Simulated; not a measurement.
Structure search for Zr₂TiS₄

Computed with DFT PBE, scalar-relativistic, plane waves, PAW. Settings: cutoff 420 eV, Γ-centred meshes spaced at most about 0.3 Å⁻¹, and about 0.25 Å⁻¹ or finer for metals (2π included), Gaussian smearing. Spin is collinear in cells that carry moments; the others ran without spin or lost their moments.

The zero of energy is the elements' standard structures at the same level; no fitted shifts are applied.

All energies are static (0 K, no zero-point motion). The comparison covers the computed candidates alone. The reference form of S is held partly by dispersion forces, which this level lacks. Another magnetic order may lie lower.

Invented guesses were relaxed alike, and ends that match in structure, energy and magnetic state were merged. ΔE counts from the first row. Coordination counts S atoms around Ti and Zr (those within 1.25 times the shortest such distance or 1.15 times the sum of covalent radii). The ends were matched against large subsets of the Crystallography Open Database and the Materials Project, so a missing match doesn't prove that a structure is unreported.

```tsv
#	reached from	type and space group	atoms	Å³/atom	coordination	ΔE (meV/atom)	gap on mesh (eV)	moments	in databases
1	a cell proposed by chemical analogy	Pbam (No. 55)	14	19.1	Zr 6, Ti 6	0	0.00	none	no match
2	a cell proposed by chemical analogy	P4/mmm (No. 123)	7	19.0	Zr 6, Ti 6	98	0.00	none	no match
3	a cell proposed by chemical analogy	spinel, Fd-3m (No. 227)	14	21.2	Zr 6, Ti 4	171	0.00	parallel, 0.7 μB	no match
```

The lowest: Space group Pbam (No. 55), orthorhombic, a = 6.426 Å, b = 11.942 Å, c = 3.489 Å. Zr has 6 S at 2.51–2.67 Å, 2 Zr at 3.22 Å and 2 Ti at 3.37 Å; Ti is surrounded by 6 S at 2.49–2.55 Å and 4 Zr at 3.37 Å; S on its first site is surrounded by 1 Ti at 2.55 Å and 4 Zr at 2.59–2.66 Å; around S on its second site lie 2 Ti at 2.49 Å, 1 Zr at 2.51 Å and 1 Zr at 2.67 Å. Its energy over the elements is −1.52 eV/atom. It lies below the elements, which doesn't yet make it stable against other compounds or structures. An observed structure of this formula, if there is one, may be missing.

```cif
data_structure
_symmetry_space_group_name_H-M 'Pbam'
_symmetry_Int_Tables_number 55
_cell_length_a 6.4258
_cell_length_b 11.9421
_cell_length_c 3.4893
_cell_angle_alpha 90.000
_cell_angle_beta 90.000
_cell_angle_gamma 90.000
_cell_volume 267.76
loop_
_atom_site_label
_atom_site_type_symbol
_atom_site_symmetry_multiplicity
_atom_site_Wyckoff_symbol
_atom_site_fract_x
_atom_site_fract_y
_atom_site_fract_z
_atom_site_occupancy
Zr1 Zr 4 h 0.98144 0.75892 0.50000 1
Ti1 Ti 2 a 0.50000 0.50000 0.00000 1
S1 S 4 g 0.22897 0.65634 0.00000 1
S2 S 4 h 0.26755 0.41992 0.50000 1
```

The second: Space group P4/mmm (No. 123), tetragonal, a = 5.116 Å, c = 5.089 Å. Zr is surrounded by 6 S at 2.54–2.56 Å, 4 Ti at 3.61 Å and 4 Zr at 3.62 Å; around Ti lie 6 S at 2.54–2.56 Å and 8 Zr at 3.61 Å; S on a site of symmetry 4/mmm is surrounded by 2 Ti at 2.54 Å and 4 Zr at 2.56 Å; around S on a second site of symmetry 4/mmm lie 4 Zr at 2.56 Å; 1 more site not described. Counting S atoms around Ti and Zr, the first and the second both have Zr 6, Ti 6. Cells relaxed within their symmetry can be saddle points. Some structure types and database cells were kept out of the candidates from the start, so a known form may be missing.
